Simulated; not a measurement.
Trial structure of Al₄Ni₃Pd, not yet relaxed:

```
Al Ni Pd
1.0
     4.23570    0.00000    0.00000
     0.00000    4.23570    0.00000
     0.00000    0.00000    5.99019
Al Ni Pd
4 3 1
Direct
  0.00000 0.50000 0.75000
  0.00000 0.50000 0.25000
  0.50000 0.00000 0.75000
  0.50000 0.00000 0.25000
  0.00000 0.00000 0.50000
  0.50000 0.50000 0.00000
  0.50000 0.50000 0.50000
  0.00000 0.00000 0.00000
```

Method: DFT PBE, scalar-relativistic, plane waves, PAW. Plane waves to 420 eV, a k mesh through Γ of 4×4×4 on the computed 8-atom cell and Gaussian smearing (0.10 eV); collinear spin from starting moments 0.0 0.0 0.0 0.0 2.0 2.0 2.0 0.0 μB.

The zero of energy is the elements' standard structures at the same level; no fitted shifts are applied.

Q: How far from equilibrium is it?

A: The pressure is -6.8 GPa (the mean over three directions, positive in compression), the largest force is 0.62 eV/Å, and the energy is −0.65 eV/atom against the elements. The shortest distance is 2.59 Å.

Q: Is it a good guess?

A: A good one: relaxing gains under 0.1 eV/atom (the start's value is from the coarse mesh, so the gain is rough) in 10 ionic steps and ends at −0.68 eV/atom on the finer mesh. The symmetry stays P4/mmm (No. 123). The volume per atom shrinks by 5.0 %, from 13.4 to 12.8 Å³. The shortest distance goes from 2.59 Å (Al–Ni and Al–Pd) to 2.51 Å (Al–Ni). Conventional cell: a = 4.144 Å, c = 5.946 Å. Al has 6 Ni at 2.51–2.59 Å, 2 Pd at 2.59 Å, 5 Al at 2.84–2.93 Å and 1 Al at 3.10 Å; around Ni on its first site lie 8 Al at 2.51 Å, 4 Ni at 2.93 Å and 2 Pd at 2.97 Å; around Pd lie 8 Al at 2.59 Å and 6 Ni at 2.93–2.97 Å; 2 more sites not described.

The last run used a 10×10×6 mesh (in the run's order of axes) for its 8-atom cell and Gaussian smearing of 0.10 eV. Trial moments died out on the coarse mesh, so the last step has no spin; another magnetic start might hold. The relaxation can't lower the symmetry of the start, and the grade says only how near the guess is to its own end. Symmetry constrained the relaxation, so the result can be a saddle point. Another cell of Al4Ni3Pd relaxed alike, in P4/mmm, lies 15 meV/atom lower, so this cell isn't the stable form at this level.

Wall times with 8 atoms in the input, where recorded: PBE single point, 35 s; PBE cell relaxation (3 runs), 2.2 to 2.4 min each. They ran on one thread of Arm Neoverse V2. Launch command: `dft run input.yaml --threads 1 --pin off --max-ram 2560MiB --backend cpu --events-out ev --progress --plain --runs-dir out`. Each time covers all that its run computed. The hosts were shared with other jobs. The program was a development build.
